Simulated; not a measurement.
Density of states of a NiAu cell (elements on a fcc lattice, relaxed), per eV and atom, broadened by Gaussian smearing of width 0.1 eV and averaged over bins of 0.2 eV, from 8 eV under the Fermi level at most up to where the solved bands end.

The calculation used DFT PBE, scalar-relativistic, plane waves, PAW.

Settings: cutoff 420 eV, Γ-centred mesh 4×4×5 on the computed 16-atom cell, Gaussian smearing of 0.10 eV; collinear spin from starting moments 0.69 0.57 0.69 0.57 0.52 0.52 0.57 0.57 0 0 0 0 0 0 0 0 μB.

```
Ni Au
1.0
    -3.79404    3.84076   -4.04031
     3.79401    3.84210    4.04168
     3.77438   -3.84213   -4.02202
Ni Au
8 8
Cartesian
  0.0698 1.9237 -5.8948
  0.0025 0.1326 -4.1055
  1.7829 1.9239 -4.1804
  0.0031 3.7152 -4.1062
  -1.8544 1.9238 -4.1443
  -0.0674 5.7660 -1.9088
  1.8495 0.1324 -5.9690
  5.6442 -0.1257 -1.9294
  5.5365 1.9249 0.0628
  1.8811 -0.0253 -1.9953
  3.9042 1.9241 -2.0561
  -0.1805 1.9248 -2.1859
  1.8814 3.8741 -1.9943
  -0.0092 7.6579 -0.0172
  2.0529 1.9242 0.1730
  -0.0087 3.8742 -0.0176
```

```tsv
E − E_F (eV)	total	Au 5d	Ni 3d	Au 6s	Ni 4s
-7.95	0.100	0.005	0.001	0.069	0.024
-7.75	0.105	0.009	0.001	0.070	0.024
-7.55	0.123	0.012	0.001	0.076	0.031
-7.35	0.149	0.021	0.002	0.087	0.036
-7.15	0.241	0.053	0.004	0.132	0.047
-6.95	0.215	0.061	0.004	0.099	0.047
-6.75	0.389	0.167	0.009	0.126	0.083
-6.55	0.650	0.359	0.017	0.176	0.092
-6.35	0.736	0.509	0.024	0.122	0.077
-6.15	1.410	1.096	0.053	0.139	0.115
-5.95	1.437	1.145	0.059	0.117	0.107
-5.75	1.161	0.947	0.052	0.075	0.079
-5.55	1.283	1.075	0.066	0.061	0.070
-5.35	1.589	1.334	0.090	0.073	0.076
-5.15	1.335	1.130	0.085	0.051	0.056
-4.95	1.307	1.092	0.093	0.045	0.061
-4.75	1.319	1.094	0.105	0.039	0.062
-4.55	1.434	1.170	0.130	0.044	0.065
-4.35	1.267	1.039	0.120	0.039	0.046
-4.15	1.394	1.144	0.140	0.038	0.047
-3.95	1.575	1.266	0.176	0.046	0.056
-3.75	1.650	1.302	0.214	0.048	0.053
-3.55	1.265	0.973	0.182	0.037	0.048
-3.35	1.148	0.850	0.193	0.040	0.044
-3.15	1.169	0.802	0.262	0.040	0.043
-2.95	1.545	0.944	0.459	0.057	0.052
-2.75	1.437	0.776	0.511	0.064	0.050
-2.55	1.391	0.617	0.611	0.069	0.053
-2.35	1.227	0.442	0.637	0.063	0.043
-2.15	1.257	0.330	0.790	0.055	0.038
-1.95	1.446	0.276	1.043	0.043	0.036
-1.75	1.700	0.263	1.302	0.041	0.037
-1.55	1.820	0.261	1.429	0.035	0.037
-1.35	2.172	0.273	1.767	0.032	0.035
-1.15	2.278	0.268	1.881	0.031	0.031
-0.95	2.382	0.274	1.987	0.027	0.030
-0.75	2.790	0.297	2.383	0.027	0.028
-0.55	2.669	0.249	2.330	0.026	0.027
-0.35	1.595	0.148	1.353	0.029	0.030
-0.15	1.630	0.139	1.378	0.040	0.039
0.05	1.176	0.083	0.984	0.037	0.037
0.25	0.634	0.053	0.456	0.050	0.043
0.45	0.400	0.041	0.218	0.054	0.048
0.65	0.388	0.042	0.174	0.062	0.057
```

The columns after the total are the largest Löwdin projections on the valence shells of the potentials, so they needn't add up, and the weight of a shell that a potential lacks goes to other orbitals. The cell has no gap on the mesh.

The k mesh is coarse. Spin-orbit coupling is left out, which matters for the bands of heavy elements.

Cost: 2 runs of about 75 core-minutes in all (earlier runs that led there not counted), on Intel Xeon Processor @ 2.50GHz (Skylake/Cascade Lake) (shared hosts).